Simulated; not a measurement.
Theory: DFT PBE, scalar-relativistic, plane waves, PAW. All cells share a 420 eV cutoff and Γ-centred k meshes spaced at most about 0.3 Å⁻¹ (about 0.25 or finer for metals, 2π included). No spin polarisation.

All energies are static (0 K, no zero-point motion).

Two relaxed structures of Nb₂SnB₂O:

1.

```cif
data_structure
_symmetry_space_group_name_H-M 'P-3m1'
_symmetry_Int_Tables_number 164
_cell_length_a 3.3581
_cell_length_b 3.3581
_cell_length_c 9.4730
_cell_angle_alpha 90.000
_cell_angle_beta 90.000
_cell_angle_gamma 120.000
_cell_volume 92.51
loop_
_atom_site_label
_atom_site_type_symbol
_atom_site_symmetry_multiplicity
_atom_site_Wyckoff_symbol
_atom_site_fract_x
_atom_site_fract_y
_atom_site_fract_z
_atom_site_occupancy
Nb1 Nb 2 c 0.00000 0.00000 0.29678 1
Sn1 Sn 1 a 0.00000 0.00000 0.00000 1
B1 B 2 d 0.33333 0.66667 0.17360 1
O1 O 1 b 0.00000 0.00000 0.50000 1
```

2.

```cif
data_structure
_symmetry_space_group_name_H-M 'I4/mmm'
_symmetry_Int_Tables_number 139
_cell_length_a 4.3827
_cell_length_b 4.3827
_cell_length_c 9.7687
_cell_angle_alpha 90.000
_cell_angle_beta 90.000
_cell_angle_gamma 90.000
_cell_volume 187.64
loop_
_atom_site_label
_atom_site_type_symbol
_atom_site_symmetry_multiplicity
_atom_site_Wyckoff_symbol
_atom_site_fract_x
_atom_site_fract_y
_atom_site_fract_z
_atom_site_occupancy
Nb1 Nb 4 e 0.50000 0.50000 0.20137 1
Sn1 Sn 2 a 0.00000 0.00000 0.00000 1
B1 B 4 d 0.00000 0.50000 0.25000 1
O1 O 2 b 0.50000 0.50000 0.00000 1
```

Question: Which form is favoured at zero pressure, and by what margin per atom?

Answer: Cell 2 is lower, by 163 meV/atom. Cell 1 has space group P-3m1 (No. 164), 15.4 Å³/atom and no gap on its mesh; cell 2 has space group I4/mmm (No. 139), 15.6 Å³/atom and no gap. In cell 1, around Nb lie 1 O at 1.93 Å, 3 B at 2.26 Å and 1 Sn at 2.81 Å; Sn has 6 B at 2.54 Å and 2 Nb at 2.81 Å; B is surrounded by 3 Nb at 2.26 Å and 3 Sn at 2.54 Å; O is surrounded by 2 Nb at 1.93 Å. In cell 2, Nb has 1 O at 1.97 Å, 4 B at 2.24 Å and 1 Sn at 2.92 Å; around Sn lie 2 Nb at 2.92 Å, 4 O at 3.10 Å and 8 B at 3.28 Å; B has 4 Nb at 2.24 Å, 4 B at 3.10 Å, 4 O at 3.28 Å and 4 Sn at 3.28 Å; O has 2 Nb at 1.97 Å and 4 Sn at 3.10 Å. Both come from invented guesses. The lowest form computed isn't among them: it has space group Cmcm (No. 63), 15.0 Å³/atom and lies 32 meV/atom below the best shown.

A magnetic state wasn't ruled out in cells without spin, among them P-3m1, I4/mmm. Cells relaxed within their symmetry can be saddle points. Some types were kept out of the candidates beforehand, so the set may lack a known form.
